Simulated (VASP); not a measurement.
Write the native input for VASP 6.6.1 that does the following.

```
Task                   : relaxation of cell and atoms
Functional             : PBE
Potentials or basis    : VASP PAW PBE potentials, release 64 (Ag, I)
Cutoff                 : 600 eV
k mesh                 : 4 × 4 × 4
Occupations            : gaussian, width 0.1 eV
Spin                   : no spin polarisation
Dipole correction      : no
Further INCAR settings : ALGO = Fast; EDIFF = 1e-06; IBRION = 2; EDIFFG = -0.04; NSW = 90; ISIF = 3
```

The structure of AgI2 lies in POSCAR:

```
AgI2
1.0
    4.4045436000      0.0000000000      0.0000000000
    0.0000000000      4.4045436000      0.0000000000
    0.0000000000      0.0000000000      3.8954326600
Ag I
1 2
Direct
    0.0000000000      0.0000000000      0.5000000000
    0.0000000000      0.5000000000      0.0000000000
    0.5000000000      0.0000000000      0.0000000000
```

The cell was built by a generator and needn't be a form met in nature.

The input as run:

INCAR

```
SYSTEM = AgI2
PREC = Accurate ; ENCUT = 600
EDIFF = 1E-6 ; ISMEAR = 0
SIGMA = 0.1 ; LREAL = .FALSE.
LASPH = .TRUE. ; NELM = 100
ALGO = Fast ; ISIF = 3
LWAVE = .FALSE. ; LCHARG = .FALSE.
GGA = PE ; IBRION = 2
NSW = 90 ; EDIFFG = -0.04
```

KPOINTS

```
regular mesh
0
G
  4 4 4
  0 0 0
```

Potentials or basis: VASP PAW PBE potentials, release 64 (Ag, I).

The run is started by

```sh
$ cat potpaw_PBE.64/Ag/POTCAR potpaw_PBE.64/I/POTCAR > POTCAR
$ mpirun -np 1 vasp_std > vasp.out
```

Results of the run:

- Relaxed volume: 34.63 Å³/atom
- Relaxed cell: a = 5.037 Å, b = 5.037 Å, c = 4.095 Å, α = 90.00°, β = 90.00°, γ = 90.00°
- Space group after relaxing (to 0.05 Å): P4/mmm (No. 123)
- Energy gained by relaxing: 497.7 meV/atom
- Ionic steps: 7
- Pressure after relaxing: 0.1 GPa
- Band gap on the k mesh: none (metal or under the smearing width)

Caveat: the k mesh is coarse (spacing up to 0.40 Å⁻¹), so the values aren't converged; the volume moved by over 15 % at a fixed basis, so the end points are rough; an odd number of electrons without spin polarisation forces a metal; a magnetic or distorted state may lie lower.

Run time: 2.9 min on 1 thread of AMD EPYC 7R43 64-Core Processor (Zen 3), with other jobs on the host, peak memory 0.17 GiB.
